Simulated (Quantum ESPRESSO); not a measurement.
Set up this calculation in Quantum ESPRESSO 7.5, as the native input.

| Property | Result |
| --- | --- |
| Task | projected density of states |
| Functional | PBE |
| Potentials or basis | JTH 2.0 PBE |
| Cutoff | 680 eV |
| Density cutoff | 4082 eV |
| k mesh | 2 × 2 × 2 |
| Occupations | gaussian, width 0.05 eV |
| Spin | collinear spin, ferromagnetic start |
| Starting moments | [0.0, 4.0, 0.0, 0.0, 0.0] μB |
| Hubbard terms | Co d U = 1 eV |
| Hubbard projectors | ortho-atomic |
| Double | 0 |
| Magnetic state asked for | free |
| Moments locked | none |
| Start of the occupations | t2g_first |
| Formal shell electrons | 2 d6 |
| Mixing beta | 0.3 |
| Dos occupations | tetrahedra_opt |
| Nosym | yes |
| SCF threshold | 2e-07 Ry |
| Most SCF iterations | 120 |
| Mixing ndim | 12 |

LaCoO3:

```
La Co O
1.0
     3.82000    0.00000    0.00000
     0.00000    3.82000    0.00000
     0.00000    0.00000    3.82000
La Co O
1 1 3
Direct
  0.00000 0.00000 0.00000
  0.50000 0.50000 0.50000
  0.00000 0.50000 0.50000
  0.50000 0.50000 0.00000
  0.50000 0.00000 0.50000
```

Measurements of this composition are mostly on another form, of space group No. 167.

One way to write it, as run:

pw.in

```
&CONTROL
  calculation = 'scf'
  prefix = 'pwscf'
  outdir = './tmp'
  pseudo_dir = './pseudo'
  tprnfor = .true.
  disk_io = 'low'
/
&SYSTEM
  ibrav = 0
  nat = 5
  ntyp = 3
  ecutwfc = 50
  ecutrho = 300
  nbnd = 35
  occupations = 'smearing'
  smearing = 'gaussian'
  degauss = 0.00367493
  nspin = 2
  starting_magnetization(1) = 0
  starting_magnetization(2) = 0.2353
  starting_magnetization(3) = 0
  nosym = .true.
/
&ELECTRONS
  conv_thr = 2d-07
  electron_maxstep = 120
  mixing_beta = 0.3
  mixing_ndim = 12
  startingpot = 'file'
/
ATOMIC_SPECIES
La   138.9055 La.GGA_PBE-JTH.UPF
Co    58.9332 Co.GGA_PBE-JTH.UPF
O     15.9990 O.GGA_PBE-JTH.UPF
CELL_PARAMETERS angstrom
   3.8200007300    0.0000000000    0.0000000000
   0.0000000000    3.8200007300    0.0000000000
   0.0000000000    0.0000000000    3.8200007300
ATOMIC_POSITIONS crystal
La     0.0000000000    0.0000000000    0.0000000000
Co     0.5000000000    0.5000000000    0.5000000000
O      0.0000000000    0.5000000000    0.5000000000
O      0.5000000000    0.5000000000    0.0000000000
O      0.5000000000    0.0000000000    0.5000000000
K_POINTS automatic
2 2 2 0 0 0
HUBBARD {ortho-atomic}
U Co-3d 1.0
```

nscf.in

```
&CONTROL
  calculation = 'nscf'
  prefix = 'pwscf'
  outdir = './tmp'
  pseudo_dir = './pseudo'
  disk_io = 'low'
/
&SYSTEM
  ibrav = 0
  nat = 5
  ntyp = 3
  ecutwfc = 50
  ecutrho = 300
  nbnd = 35
  occupations = 'tetrahedra_opt'
  nspin = 2
  starting_magnetization(1) = 0
  starting_magnetization(2) = 0.2353
  starting_magnetization(3) = 0
  nosym = .true.
/
&ELECTRONS
  conv_thr = 1d-08
  electron_maxstep = 120
  mixing_beta = 0.3
  mixing_ndim = 12
  startingpot = 'file'
/
ATOMIC_SPECIES
La   138.9055 La.GGA_PBE-JTH.UPF
Co    58.9332 Co.GGA_PBE-JTH.UPF
O     15.9990 O.GGA_PBE-JTH.UPF
CELL_PARAMETERS angstrom
   3.8200007300    0.0000000000    0.0000000000
   0.0000000000    3.8200007300    0.0000000000
   0.0000000000    0.0000000000    3.8200007300
ATOMIC_POSITIONS crystal
La     0.0000000000    0.0000000000    0.0000000000
Co     0.5000000000    0.5000000000    0.5000000000
O      0.0000000000    0.5000000000    0.5000000000
O      0.5000000000    0.5000000000    0.0000000000
O      0.5000000000    0.0000000000    0.5000000000
K_POINTS automatic
3 3 3 0 0 0
HUBBARD {ortho-atomic}
U Co-3d 1.0
```

projwfc.in

```
&PROJWFC
  prefix = 'pwscf'
  outdir = './tmp'
  filpdos = 'p'
  Emin = 0
  Emax = 25
  DeltaE = 0.05
/
```

start.in

```
&CONTROL
  calculation = 'scf'
  prefix = 'pwscf'
  outdir = './tmp'
  pseudo_dir = './pseudo'
  disk_io = 'nowf'
/
&SYSTEM
  ibrav = 0
  nat = 5
  ntyp = 3
  ecutwfc = 50
  ecutrho = 300
  nbnd = 35
  occupations = 'smearing'
  smearing = 'gaussian'
  degauss = 0.00367493
  nspin = 2
  starting_magnetization(1) = 0
  starting_magnetization(2) = 0.2353
  starting_magnetization(3) = 0
  nosym = .true.
/
&ELECTRONS
  conv_thr = 2d-07
  electron_maxstep = 1
  mixing_beta = 0.3
  mixing_ndim = 12
  scf_must_converge = .false.
/
ATOMIC_SPECIES
La   138.9055 La.GGA_PBE-JTH.UPF
Co    58.9332 Co.GGA_PBE-JTH.UPF
O     15.9990 O.GGA_PBE-JTH.UPF
CELL_PARAMETERS angstrom
   3.8200007300    0.0000000000    0.0000000000
   0.0000000000    3.8200007300    0.0000000000
   0.0000000000    0.0000000000    3.8200007300
ATOMIC_POSITIONS crystal
La     0.0000000000    0.0000000000    0.0000000000
Co     0.5000000000    0.5000000000    0.5000000000
O      0.0000000000    0.5000000000    0.5000000000
O      0.5000000000    0.5000000000    0.0000000000
O      0.5000000000    0.0000000000    0.5000000000
K_POINTS automatic
2 2 2 0 0 0
HUBBARD {ortho-atomic}
U Co-3d 1.0
```

occup.txt

```
 0.0000  0.0000  0.0000  0.0000  0.0000
 0.0000  0.0000  0.0000  0.0000  0.0000
 0.0000  0.0000  0.0000  0.0000  0.0000
 0.0000  0.0000  0.0000  0.0000  0.0000
 0.0000  0.0000  0.0000  0.0000  0.0000
 0.0000  0.0000  0.0000  0.0000  0.0000
 0.0000  0.0000  0.0000  0.0000  0.0000
 0.0000  0.0000  0.0000  0.0000  0.0000
 0.0000  0.0000  0.0000  0.0000  0.0000
 0.0000  0.0000  0.0000  0.0000  0.0000
 1.0000  0.0000  0.0000  0.0000  0.0000
 0.0000  1.0000  0.0000  0.0000  0.0000
 0.0000  0.0000  1.0000  0.0000  0.0000
 0.0000  0.0000  0.0000  1.0000  0.0000
 0.0000  0.0000  0.0000  0.0000  1.0000
 0.0000  0.0000  0.0000  0.0000  0.0000
 0.0000  1.0000  0.0000  0.0000  0.0000
 0.0000  0.0000  0.0000  0.0000  0.0000
 0.0000  0.0000  0.0000  0.0000  0.0000
 0.0000  0.0000  0.0000  0.0000  0.0000
 0.0000  0.0000  0.0000  0.0000  0.0000
 0.0000  0.0000  0.0000  0.0000  0.0000
 0.0000  0.0000  0.0000  0.0000  0.0000
 0.0000  0.0000  0.0000  0.0000  0.0000
 0.0000  0.0000  0.0000  0.0000  0.0000
 0.0000  0.0000  0.0000  0.0000  0.0000
 0.0000  0.0000  0.0000  0.0000  0.0000
 0.0000  0.0000  0.0000  0.0000  0.0000
 0.0000  0.0000  0.0000  0.0000  0.0000
 0.0000  0.0000  0.0000  0.0000  0.0000
 0.0000  0.0000  0.0000  0.0000  0.0000
 0.0000  0.0000  0.0000  0.0000  0.0000
 0.0000  0.0000  0.0000  0.0000  0.0000
 0.0000  0.0000  0.0000  0.0000  0.0000
 0.0000  0.0000  0.0000  0.0000  0.0000
 0.0000  0.0000  0.0000  0.0000  0.0000
 0.0000  0.0000  0.0000  0.0000  0.0000
 0.0000  0.0000  0.0000  0.0000  0.0000
 0.0000  0.0000  0.0000  0.0000  0.0000
 0.0000  0.0000  0.0000  0.0000  0.0000
 0.0000  0.0000  0.0000  0.0000  0.0000
 0.0000  0.0000  0.0000  0.0000  0.0000
 0.0000  0.0000  0.0000  0.0000  0.0000
 0.0000  0.0000  0.0000  0.0000  0.0000
 0.0000  0.0000  0.0000  0.0000  0.0000
 0.0000  0.0000  0.0000  0.0000  0.0000
 0.0000  0.0000  0.0000  0.0000  0.0000
 0.0000  0.0000  0.0000  0.0000  0.0000
 0.0000  0.0000  0.0000  0.0000  0.0000
 0.0000  0.0000  0.0000  0.0000  0.0000
```

Potentials or basis: JTH 2.0 PBE.

Command:

```console
$ OMP_NUM_THREADS=1 pw.x -in start.in > start.out
$ cp occup.txt tmp/pwscf.save/occup.txt
$ OMP_NUM_THREADS=1 pw.x -in pw.in > pw.out
$ OMP_NUM_THREADS=1 pw.x -in nscf.in > nscf.out
$ OMP_NUM_THREADS=1 projwfc.x -in projwfc.in > projwfc.out
```

It gave:

```json
{"Band gap on the k mesh": "none (metal or under the smearing width)", "Net moment": "2.75 μB per cell", "Absolute moment": "2.81 μB per cell", "Site moments": "La +0.01; Co +2.24; O +0.08, +0.14 μB", "Valence electrons inside the program's atomic spheres": "La 7.25; Co 14.06; O 5.30, 5.29"}
```

Caveat: the k mesh is coarse (spacing up to 0.82 Å⁻¹), so the values aren't converged; a cell with one magnetic atom can't hold antiferromagnetic order, which such compounds often take.

Run time: 2.1 min on 1 thread of Arm Neoverse V2, on a shared host, peak memory 0.4 GiB.
